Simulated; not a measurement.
The numbers come from plane-wave PAW DFT: PBE, with U_eff = 6.03 eV on Mn d (all-electron-ortho-atomic projectors), spin-orbit coupling, 420 eV, 4×4×6 Γ-centred k points, gaussian occupations (width 0.0571 eV). Nothing was relaxed.

Computed maps in the lattice plane spanned by a (left to right, 4.46 Å, 14 points from zero) and b (bottom to top, 4.46 Å, 14 points from zero), 90° apart, at height 0.000 along c. The fields are smooth PAW ones with compensation charges, not the true ones near nuclei.

Valence density. Digits on a logarithmic scale: 0 up to 0.03 e/Å³, each further digit a factor of 1.6, 9 from 1.3 e/Å³ up:
```
99963212455699
99753224688879
66543236899986
43332246999985
32222346999985
21234446899864
12466665666642
24689986444321
35899996432222
45899996422333
66899986323456
99788864223579
99965542123699
99964321234699
```

The cell is MnO$_{2}$. Which atoms lie within 0.2 Å of this plane, and where (fractions of a and b)?

Mn at (0.00, 0.00), O at (0.30, 0.30), O at (0.70, 0.70). The whole cell:
```
Mn O
1.0
     4.46074    0.00000    0.00000
     0.00000    4.46074    0.00000
     0.00000    0.00000    2.93228
Mn O
2 4
Cartesian
  0.0000 0.0000 0.0000
  2.2304 2.2304 1.4661
  1.3561 1.3561 0.0000
  3.1047 3.1047 0.0000
  3.5864 0.8743 1.4661
  0.8743 3.5864 1.4661
```

The state carries no moments; the state need not be the lowest.

Origin: a known structure type with other elements, at an estimated volume, so it need not be a known compound. Caveats: the state breaks the symmetry of the cell; started without moments under time reversal, so no moment could form; the k mesh is coarse if the cell is a metal.

Run time: the run behind this (6 atoms in its input) took 58 s (wall time) on 2 threads (processor not recorded). The program was a development build.
